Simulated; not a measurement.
Theory: DFT PBE, scalar-relativistic, plane waves, PAW. All cells share a 420 eV cutoff and Γ-centred k meshes spaced at most about 0.3 Å⁻¹ (about 0.25 or finer for metals, 2π included). No spin polarisation.

Temperature and zero-point effects are left out.

Question: Order these relaxed structures of Si4IrPd by energy, lowest first, with the energy over the lowest of them.
A.

Space group I422 (No. 97). a = 5.732 Å, b = 5.732 Å, c = 5.383 Å, α = 90.00°, β = 90.00°, γ = 90.00°
```json
{"atom": "Si", "site": "8j", "symmetry": "..2", "x": "0.1470", "y": "0.6470", "z": "0.2500"}
{"atom": "Pd", "site": "2b", "symmetry": "422", "x": "0.0000", "y": "0.0000", "z": "0.5000"}
{"atom": "Ir", "site": "2a", "symmetry": "422", "x": "0.0000", "y": "0.0000", "z": "0.0000"}
```

B.

Space group I4_1/amd:1 (No. 141). a = 5.759 Å, b = 5.759 Å, c = 11.478 Å, α = 90.00°, β = 90.00°, γ = 90.00°
| atom | site | symmetry | x | y | z |
| --- | --- | --- | --- | --- | --- |
| Si | 16f | .2. | 0.2500 | 0.2539 | 0.3750 |
| Pd | 4b | -4m2 | 0.5000 | 0.0000 | 0.2500 |
| Ir | 4a | -4m2 | 0.0000 | 0.5000 | 0.2500 |

Answer: B (0 meV/atom), A (130 meV/atom). Counting Si atoms around Ir and Pd (those within 1.25 times the shortest such distance or 1.15 times the sum of covalent radii): B has Pd 8, Ir 8; A has Pd 8, Ir 8. A holds Si–Si pairs (shortest 2.38 Å); in B the shortest Si–Si distance is 2.83 Å, near bonding range too. Both come from invented guesses.

Spin–orbit coupling, which can matter for Ir, is left out. Cells relaxed within their symmetry can be saddle points. Some structure types and database cells were kept out of the candidates from the start, so a known form may be missing.
